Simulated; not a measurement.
A free-standing Janus 2H monolayer of TiSTe was relaxed with 5 functionals in a plane-wave code, cell and atoms free, the symmetry of the start kept (meshes: PBE 12×12×1, r2SCAN 12×12×1, PBEsol 12×12×1, LDA 12×12×1, HSE06 6×6×1). (Calculated; spin-unpolarised; the phase may be known or hypothetical.)

The LDA result:
```cif
data_structure
_symmetry_space_group_name_H-M 'P 1'
_symmetry_Int_Tables_number 1
_cell_length_a 3.4507
_cell_length_b 3.4507
_cell_length_c 31.0788
_cell_angle_alpha 90.000
_cell_angle_beta 90.000
_cell_angle_gamma 120.000
_cell_volume 320.49
loop_
_atom_site_label
_atom_site_type_symbol
_atom_site_fract_x
_atom_site_fract_y
_atom_site_fract_z
_atom_site_occupancy
Ti1 Ti 0.33333 0.66667 0.29667 1
S1 S 0.66667 0.33333 0.33776 1
Te1 Te 0.66667 0.33333 0.23433 1
```
Two periodic directions, a and b.

In-plane lattice: a = 3.451 Å, b = 3.451 Å, γ = 120.0°; thickness between the outer nuclei 3.21 Å. Ti is surrounded by 3 S at 2.37 Å and 3 Te at 2.78 Å; S is surrounded by 3 Ti at 2.37 Å; Te is surrounded by 3 Ti at 2.78 Å.

(1) How does the cell change with PBEsol?

(2) What lattice does PBE give?

(3) Held at the r2SCAN cell, what mean stress do LDA and PBE find, and does its sign point to their own minimum?

## Answers

(1) a = 3.486 Å; the area differs by +2.1 % from LDA's. Ti has 3 S at 2.39 Å and 3 Te at 2.80 Å; S has 3 Ti at 2.39 Å; Te has 3 Ti at 2.80 Å.

(2) a = 3.552 Å; the area differs by +5.9 % from LDA's. Ti has 3 S at 2.42 Å and 3 Te at 2.83 Å; S has 3 Ti at 2.42 Å; Te has 3 Ti at 2.83 Å.

(3) Not in every case. LDA -3.44 N/m, and its relaxed area is -5.8 % from r2SCAN's; PBE +0.06 N/m, and its relaxed area is -0.3 % from r2SCAN's. Compression counts positive, so a positive stress asks for a larger cell. For PBE the signs differ: the stress is read with the atoms held, and they move too when that functional relaxes the cell.

Wall-clock times with 3 atoms in the input: LDA single point, 5.1 s; PBE band structure, 7 s; PBEsol relaxation, 16 s; LDA relaxation, 22 s; PBE relaxation, 25 s; r2SCAN relaxation, 42 s; HSE06 relaxation, 5.1 min. They ran on 4 threads of Arm Neoverse V2. Launch command: `dft run input.yaml --threads 4 --pin off --max-ram 5529MiB --backend cpu --events-out ev --progress --plain --runs-dir out`. The times give a sense of scale, and aren't a controlled comparison. The hosts were shared, and the program was a development build.
